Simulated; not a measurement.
Level of theory: DFT PBE, scalar-relativistic, plane waves, PAW. All cells share a 420 eV cutoff and Γ-centred k meshes spaced at most about 0.3 Å⁻¹ (about 0.25 or finer for metals, 2π included). No spin polarisation in the final relaxations.

All energies are static (0 K, no zero-point motion). All come from trial cells, and lower structures may exist.

Question: These unrelaxed guesses for Ga2PN are each relaxed within their symmetry. Order them by the energy at which they end, lowest first.
A.

```cif
data_structure
_symmetry_space_group_name_H-M 'P4/mmm'
_symmetry_Int_Tables_number 123
_cell_length_a 3.2099
_cell_length_b 3.2099
_cell_length_c 6.8181
_cell_angle_alpha 90.000
_cell_angle_beta 90.000
_cell_angle_gamma 90.000
_cell_volume 70.25
loop_
_atom_site_label
_atom_site_type_symbol
_atom_site_symmetry_multiplicity
_atom_site_Wyckoff_symbol
_atom_site_fract_x
_atom_site_fract_y
_atom_site_fract_z
_atom_site_occupancy
Ga1 Ga 2 h 0.50000 0.50000 0.26371 1
P1 P 1 a 0.00000 0.00000 0.00000 1
N1 N 1 b 0.00000 0.00000 0.50000 1
```

B.

```cif
data_structure
_symmetry_space_group_name_H-M 'P-4m2'
_symmetry_Int_Tables_number 115
_cell_length_a 3.7746
_cell_length_b 3.7746
_cell_length_c 5.5774
_cell_angle_alpha 90.000
_cell_angle_beta 90.000
_cell_angle_gamma 90.000
_cell_volume 79.46
loop_
_atom_site_label
_atom_site_type_symbol
_atom_site_symmetry_multiplicity
_atom_site_Wyckoff_symbol
_atom_site_fract_x
_atom_site_fract_y
_atom_site_fract_z
_atom_site_occupancy
Ga1 Ga 2 g 0.00000 0.50000 0.25955 1
P1 P 1 c 0.50000 0.50000 0.50000 1
N1 N 1 a 0.00000 0.00000 0.00000 1
```

C.

```cif
data_structure
_symmetry_space_group_name_H-M 'P4/mmm'
_symmetry_Int_Tables_number 123
_cell_length_a 3.7220
_cell_length_b 3.7220
_cell_length_c 5.2689
_cell_angle_alpha 90.000
_cell_angle_beta 90.000
_cell_angle_gamma 90.000
_cell_volume 72.99
loop_
_atom_site_label
_atom_site_type_symbol
_atom_site_symmetry_multiplicity
_atom_site_Wyckoff_symbol
_atom_site_fract_x
_atom_site_fract_y
_atom_site_fract_z
_atom_site_occupancy
Ga1 Ga 1 b 0.00000 0.00000 0.50000 1
Ga2 Ga 1 c 0.50000 0.50000 0.00000 1
P1 P 1 d 0.50000 0.50000 0.50000 1
N1 N 1 a 0.00000 0.00000 0.00000 1
```

D.

```cif
data_structure
_symmetry_space_group_name_H-M 'P-6m2'
_symmetry_Int_Tables_number 187
_cell_length_a 3.8363
_cell_length_b 3.8363
_cell_length_c 4.9818
_cell_angle_alpha 90.000
_cell_angle_beta 90.000
_cell_angle_gamma 120.000
_cell_volume 63.50
loop_
_atom_site_label
_atom_site_type_symbol
_atom_site_symmetry_multiplicity
_atom_site_Wyckoff_symbol
_atom_site_fract_x
_atom_site_fract_y
_atom_site_fract_z
_atom_site_occupancy
Ga1 Ga 2 h 0.33333 0.66667 0.74502 1
P1 P 1 b 0.00000 0.00000 0.50000 1
N1 N 1 e 0.66667 0.33333 0.00000 1
```

Answer: B (ends in P-4m2, 0 meV/atom), D (ends in P-6m2, 0.51 eV/atom), C (ends in P4/mmm, 0.58 eV/atom), A (ends in P4/mmm, 0.93 eV/atom).

A magnetic state wasn't ruled out in cells without spin, among them P4/mmm at 13.4 Å³/atom. Cells relaxed within their symmetry can be saddle points. Some structure types and database cells were kept out of the candidates from the start, so a known form may be missing.

Time and hardware: 4 of the runs behind this (PBE cell relaxation; inputs of 4 atoms) took 2.1 to 4.5 min of wall time each, on one thread of Intel Xeon at 2.5 GHz (Skylake/Cascade Lake). Launch command: `dft run input.yaml --threads 1 --pin off --max-ram 2560MiB --backend cpu --events-out ev --progress --plain --runs-dir out`. The hosts were shared with other jobs. The program was a development build.
